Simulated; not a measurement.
Is this Pd₂PtS₆ structure stable?

The structure comes from a generated guess, relaxed at this level; another structure or a mixture of phases may lie lower.

These are results of DFT PBE, scalar-relativistic, plane waves, PAW, not measurements. Plane waves to 420 eV, a 6×6×6 mesh through Γ for the 9-atom cell and 0.02 eV Gaussian smearing; no spin polarisation.

Space group R-3:H (No. 148). a = 6.171 Å, b = 6.171 Å, c = 18.854 Å, α = 90.00°, β = 90.00°, γ = 120.00°
```
atom  site  symmetry       x       y       z
  Pd    6c        3. 0.3333  0.6667  0.0000
  Pt    3a       -3. 0.0000  0.0000  0.0000
   S   18f         1  0.9999  0.6669  0.0655
```

The zero of energy is the elements' standard structures at the same level; no fitted shifts are applied.

Question: These tests were run: energy against the elements; random kick, then relaxation without symmetry; elastic tensor. What do they show?

Answer:

```json
{"test": "energy against the elements", "result": "−0.247 eV/atom"}
{"test": "random kick, then relaxation without symmetry", "result": "returns"}
{"test": "elastic tensor", "result": "least eigenvalue 0 GPa"}
```

It fails none of these tests. Whether a mixture of other phases lies lower isn't tested here. Phonons away from Γ weren't computed.

No dispersion correction is applied, so the spacing and binding between layers, chains or molecules are poorly described. Spin–orbit coupling, which can matter for Pt, is left out. The reference form of S is held partly by dispersion forces, which this level lacks. The kick test ran on a coarse mesh. The run for the elastic tensor used a 6×6×6 k mesh.

Wall time of the runs with 9 atoms in the input, where recorded: PBE single point (2 runs), 2.1 to 7.7 s each; PBE cell relaxation (3 runs), 24 to 85 s each; PBE elastic-constant run, 21 min. They ran on one thread of Intel Xeon 6975P-C (Granite Rapids). Launch command: `dft run input.yaml --threads 1 --pin off --max-ram 2560MiB --backend cpu --events-out ev --progress --plain --runs-dir out`. The times give a sense of scale, and aren't a controlled comparison. The hosts were shared, and the program was a development build.
